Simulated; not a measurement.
Crystal: CsO$_{2}$, fluorite type, 3 atoms in the cell.

Theory: r²SCAN, plane waves, PAW datasets (earlier set, tuned by hand).

Cutoff 1050 eV; k-mesh 9×9×9 Γ-centred; Fermi–Dirac smearing of 0.1 eV; no spin polarisation; no spin–orbit coupling.

```json
{"V (Å³/atom)": "19.492", "a (Å)": "6.1614", "E − E(min) (meV/atom)": "1.84", "P (GPa)": "0.87"}
{"V (Å³/atom)": "20.127", "a (Å)": "6.2276", "E − E(min) (meV/atom)": "0.00", "P (GPa)": "0.09"}
{"V (Å³/atom)": "20.763", "a (Å)": "6.2925", "E − E(min) (meV/atom)": "0.87", "P (GPa)": "-0.51"}
{"V (Å³/atom)": "21.399", "a (Å)": "6.3561", "E − E(min) (meV/atom)": "3.84", "P (GPa)": "-0.97"}
{"V (Å³/atom)": "22.034", "a (Å)": "6.4184", "E − E(min) (meV/atom)": "8.41", "P (GPa)": "-1.32"}
```

Question: Fit a third-order Birch–Murnaghan equation of state to the energies.

Answer: V₀ = 20.216 Å³/atom (a₀ = 6.237 Å), B₀ = 20.9 GPa, B₀′ = 7.07.

The stress includes the program's correction for the finite plane-wave basis.

This cubic structure is a model: it isn't the usual form of the substance at ambient conditions, and such phases are metastable or hypothetical. The k-mesh is modest, so these values aren't fully converged in k. Spin polarisation is left out, and a magnetic state may lie lower.
